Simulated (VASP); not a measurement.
Here is a VASP 6.6.1 calculation.

INCAR

```
SYSTEM = HF
ALGO = Normal ; EDIFF = 1E-6
ENCUT = 400 ; GGA = PE
ISIF = 2 ; ISMEAR = 0
ISYM = 0 ; LASPH = .True.
LCHARG = .False. ; LREAL = .False.
LWAVE = .False. ; NELM = 60
PREC = Accurate ; SIGMA = 0.01
```

File KPOINTS:

```
k-points
0
Gamma
  1 1 1
  0 0 0
```

File POSCAR:

```
HF                                      
1.0
   11.3060747373      0.0000000000      0.0000000000
    0.0000000000     11.8060747373      0.0000000000
    0.0000000000      0.0000000000     12.3060747373
  F               H             
     1     1
Selective dynamics
Direct
     0.5035393552999992    0.4846787687000003    0.5327510906000015   F   F   F
     0.4964207051117592    0.5240202393530928    0.4668686482303113   T   T   T
```

Potentials or basis: VASP PAW PBE potentials, release 64 (F, H).

Launch:

```sh
$ cat potpaw_PBE.64/F/POTCAR potpaw_PBE.64/H/POTCAR > POTCAR
$ mpirun -np 1 vasp_gam > vasp.out
```

(1) Predict the gap between the frontier levels.

Answers

(1) 8.53 eV.

The PBE single point behind this (2 atoms in its input) took 1.8 min (wall time) on one MPI rank of AMD EPYC 7R43 (Zen 3). The host was shared with other jobs.
